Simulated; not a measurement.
An input:

```yaml
crystal:
  lattice:
    - [2.2720860235, 0.0, 0.0]
    - [-1.1360430118, 1.9676842159, 0.0]
    - [0.0, 0.0, 3.5476339297]
  atoms:
    - { symbol: Be, position: [0.3333333333, 0.6666666667, 0.25] }
    - { symbol: Be, position: [0.6666666667, 0.3333333333, 0.75] }
hamiltonian:
  xc: blyp
  pseudopotentials:
    kind: paw_fr
    paw:
      Be: "pseudopotentials/Be.paw"
basis:
  ecutwfc: 420
  fft_grid_basis: typed
kpoints:
  mp_grid: { grid: [16, 16, 9], shift: [0, 0, 0] }
magnetization:
  noncollinear: true
  spin_orbit: true
scf:
  occupations: { method: fermi_dirac, width: 0.1 }
```

Output

```
Engine: dft, aarch64-unknown-linux-gnu
Pseudopotentials: kind: paw_fr
Pseudopotential: Be, paw_fr, valence charge 2, recommended cutoff 420 eV (normal) 
Functional definition: BLYP
  parameter beta = 0.0042
  parameter a = 0.04918
  parameter b = 0.132
  parameter c = 0.2533
  parameter d = 0.349
  exchange = b88_x(beta = beta)
  correlation = lyp_c(a = a, b = b, c = c, d = d)
non-collinear run that drives no moment, with spin-orbit: no starting moment large enough to seed its density (crystal.atoms[].spin), no starting occupations that ask for one, no magnetisation constraint and no magnetic field, so the semilocal B_xc is pinned to zero
Crystal: 2 atoms, lattice volume = 15.861 Å³
Basis set: ecut = 420 eV, 311 PW (Γ), exchange–correlation on 32×32×48 points (8 copies of the dense FFT grid, shifted against one another)
Bands: 12, of which v1, the nominal top of the filled ones, is band 4 counted from 1 (3 counted from 0)
Symmetry: 24 space group operations + 24 with time reversal
Magnetic group: BNS 194.264 (UNI 1494), of the structure as read, at distance tolerance 2.5e-5 Å
k-points: 150 of 2304
Projection manifold: j_resolved (fully-relativistic pseudo-atomic orbitals)
Non-local potential: Be, projectors of the file, l = 0: 2, l = 1: 4, l = 2: 2
PAW form: soft (Blöchl's): semilocal exchange-correlation on the pseudo side does not see the compensation charge
PAW frozen core: Be, regenerated for the run's functional, and the local potential with it (the file was generated under x = pbe(κ = 0.804, μ = 0.2195149727645171), c = pbe(β = 0.06672455060314922))
PAW one-centre angular grid: Be, 110 points (default); XC on 64 Gauss nodes
Initial density: superposition of atomic densities (chi_scale 0.1, normalization cell)
Initial wavefunctions: pseudopotential atomic-orbital guess
Functional: x = b88, c = lyp
SCF iter   1: F=—  HF=-185.786909 eV  |F-HF|=—  |Δ(HF+E_count)|=         —  Δρ=1.55e-2  dr2=2.96e-2  dr2_m=0.00e0 (ungated)  ethr=3.10e-3  |M|=0.00e0 ∫|m|=0.00e0 μB  |m|>n=0.0e0 m-floor=0.0e0 τ_xc=0.0e0  β_m=0.30  ⟨swp⟩=5.2  Hψ=5273  notcnv=0  defer=16
SCF iter   2: F=—  HF=-185.769314 eV  |F-HF|=—  |Δ(HF+E_count)|=   1.76e-2  Δρ=1.23e-2  dr2=1.89e-2  dr2_m=0.00e0 (ungated)  ethr=7.41e-4  |M|=0.00e0 ∫|m|=0.00e0 μB  |m|>n=0.0e0 m-floor=0.0e0 τ_xc=0.0e0  β_m=0.65  ⟨swp⟩=1.0  Hψ=1500  notcnv=0  defer=70
SCF iter   3: F=—  HF=-185.761664 eV  |F-HF|=—  |Δ(HF+E_count)|=   7.65e-3  Δρ=1.61e-3  dr2=3.40e-4  dr2_m=0.00e0 (ungated)  ethr=4.73e-4  |M|=0.00e0 ∫|m|=0.00e0 μB  |m|>n=0.0e0 m-floor=0.0e0 τ_xc=0.0e0  β_m=0.82  ⟨swp⟩=3.0  Hψ=1430  notcnv=0  defer=70
SCF iter   4: F=—  HF=-185.761725 eV  |F-HF|=—  |Δ(HF+E_count)|=   6.07e-5  Δρ=3.02e-5  dr2=7.94e-8  dr2_m=0.00e0 (ungated)  ethr=2.50e-9  |M|=0.00e0 ∫|m|=0.00e0 μB  |m|>n=0.0e0 m-floor=0.0e0 τ_xc=0.0e0  β_m=0.86  ⟨swp⟩=2.0  Hψ=2240  notcnv=0
SCF iter   5: F=-185.761725 eV  HF=-185.761725 eV  |F-HF|=5.21e-9  |Δ(HF+E_count)|=   3.86e-9  Δρ=6.43e-6  dr2=3.38e-9  dr2_m=0.00e0 (ungated)  ethr=1.99e-9  |M|=0.00e0 ∫|m|=0.00e0 μB  |m|>n=0.0e0 m-floor=0.0e0 τ_xc=0.0e0  ⟨swp⟩=2.0  Hψ=1514  notcnv=0
SCF 1 converged in 5 iterations: F = -185.761725 eV  dr2 = 3.38e-9
SCF converged after 5 iterations
Magnetization: |M| = 0.0000 μB,  M = (+0.0000, +0.0000, +0.0000) μB
Absolute magnetization: 0.0000 μB (∫|m|)
  site 0: m = (+0.0000, +0.0000, +0.0000) μB, |m| = 0.0000 μB  (R = 0.91 Å)
  site 1: m = (+0.0000, +0.0000, +0.0000) μB, |m| = 0.0000 μB  (R = 0.91 Å)
Free energy (F): -185.761725 eV
Harris-Foulkes:  -185.761725 eV  (|F-HF|=5.21e-9)
Internal energy: -185.758712 eV  (E = F + TS)
E sigma→0 (E₀):  -185.760218 eV
Entropy (-TS):   -0.003013 eV (-1.507 meV/atom)
Fermi energy:    8.478554 eV
--- Per-component energies (eV) ---
  E_band       = 14.074865
  E_kinetic    = 42.236074
  E_local      = 4.892203  (includes V_loc(G=0)·N_el)
  E_nonlocal   = 9.473588
  E_hartree    = 0.093333
  E_xc         = -37.786232
  E_vxc        = -39.429070  (∫ρ·V_xc dr)
  E_paw        = -121.271310  (= ΣΔE_a)
  E_vpaw       = -3.284592  (= ΣTr[D̂ρ^β])
  E_aug_tail   = -0.000001  (compensation charges beyond the density's cutoff)
  E_ewald      = -83.396214
  E_core_change = -0.000151  (= ΣΔE_core)
  E_smearing   = -0.003013  (= −TS)
  E_closure    = -0.000000  (closes the sum)
  Σ components = -185.761725   (vs F -185.761725, Δ=0.00e0)
```

A run of the calculation behind this (2 atoms in its input) took 1.4 s of wall time on 4 threads (processor not recorded). The program was a development build.
